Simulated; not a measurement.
Tl3PbBr5: Br-79 nuclear quadrupole resonance

Cell: a structure deposited in the COD, its atoms then relaxed with PBE in this cell.

Space group P4_1 (No. 76); a = 8.9030, c = 15.4860 Å.

| site | Wyckoff | site symmetry | x | y | z |
| --- | --- | --- | --- | --- | --- |
| Tl1 | 4a | 1 | 0.1198 | 0.3168 | 0.8807 |
| Tl5 | 4a | 1 | 0.9961 | 0.8160 | 0.8030 |
| Tl9 | 4a | 1 | 0.6384 | 0.1756 | 0.8181 |
| Pb | 4a | 1 | 0.4847 | 0.6944 | 0.8979 |
| Br17 | 4a | 1 | 0.3522 | 0.1743 | 0.2229 |
| Br21 | 4a | 1 | 0.4917 | 0.8012 | 0.1019 |
| Br25 | 4a | 1 | 0.5122 | 0.6356 | 0.5055 |
| Br29 | 4a | 1 | 0.0261 | 0.8229 | 0.2064 |
| Br33 | 4a | 1 | 0.6698 | 0.0157 | 0.3506 |

One atom of each set is listed.

The numbers come from a DFT calculation (r2SCAN, plane waves and PAW, scalar-relativistic, 500 eV cutoff, Γ-centred 3×3×2 k-points, Fermi–Dirac smearing 0.02 eV).

Br-79: I = 3/2, Q = 308.7 mb (year-2017 value). Static lattice, zero field.

Question: Predict the zero-field Br-79 lines of each site.

Answer: For I = 3/2 there is one line, ν = (|C_Q|/2)(1 + η²/3)^½.

| site | atoms | V_zz (10²¹ V/m²) | C_Q (MHz) | η | line frequencies (MHz) |
| --- | --- | --- | --- | --- | --- |
| Br17 | 4 | 8.42 | 62.8 | 0.58 | 33.1 |
| Br21 | 4 | -4.36 | -32.6 | 0.16 | 16.4 |
| Br25 | 4 | 11.85 | 88.5 | 0.75 | 48.2 |
| Br29 | 4 | -4.98 | -37.2 | 0.19 | 18.7 |
| Br33 | 4 | 10.83 | 80.9 | 0.26 | 40.9 |

Question: And for 81Br (I = 3/2, Q = 257.9 mb) on Br25?

Answer: C_Q scales with Q to 73.9 MHz, with lines at 40.3 MHz.

At Br17 and Br33 V_zz points along its shortest bond, to Pb (within 9°) in each case.

Without spin–orbit coupling the gradients at and beside Pb and Tl can be off by some per cent, at some sites by more.

Cost: the run behind this (36 atoms in its input) needed 2.1 min (wall time) on 4 threads of Arm Neoverse V2. Launch command: `dft run input.yaml --threads 4 --pin off --max-ram 8192MiB --backend cpu --events-out ev --progress --plain --runs-dir out`. The host was shared with other jobs. The program was a development build.
